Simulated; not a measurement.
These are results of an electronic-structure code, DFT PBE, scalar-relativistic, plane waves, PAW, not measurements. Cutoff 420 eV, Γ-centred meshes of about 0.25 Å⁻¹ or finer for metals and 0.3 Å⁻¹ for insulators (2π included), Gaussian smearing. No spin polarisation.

A search over trial structures of Zr₇B gave this relaxed cell.

Space group P-3m1 (No. 164). a = 3.306 Å, b = 3.306 Å, c = 18.326 Å, α = 90.00°, β = 90.00°, γ = 120.00°
```csv
atom,site,symmetry,x,y,z
Zr,2d,3m.,0.6667,0.3333,0.9258
Zr,2d,3m.,0.6667,0.3333,0.2239
Zr,2d,3m.,0.3333,0.6667,0.3604
Zr,1b,-3m.,0.0000,0.0000,0.5000
B,1a,-3m.,0.0000,0.0000,0.0000
```

**Question.** Is it a true minimum?

**Answer.** As far as tested, yes. The phonons on a 3×3×1 q mesh of the computed 8-atom cell show no imaginary mode. (Phonon run: 12×12×2 k mesh, Gaussian smearing of 0.10 eV.) After random moves of the atoms it relaxes back. The optical modes at Γ run from 32 to 527 cm⁻¹, and the highest mode on the mesh lies at 584 cm⁻¹. Zr on a site of symmetry 3m has 3 B at 2.34 Å and 12 Zr at 3.31–3.34 Å; around Zr on a second site of symmetry 3m lie 12 Zr at 3.15–3.34 Å; Zr on a third site of symmetry 3m is surrounded by 12 Zr at 3.15–3.31 Å; B has 6 Zr at 2.34 Å; 1 more site not described.

Phonons of metals hang on the k mesh and the smearing.

Wall times, where recorded: PBE cell relaxation (8 atoms), 95 s on one thread; PBE phonon run, 32 min on 3 threads. They ran on Intel Xeon at 2.7 GHz. The times give a sense of scale, and aren't a controlled comparison. The hosts were shared with other jobs. The program was a development build.
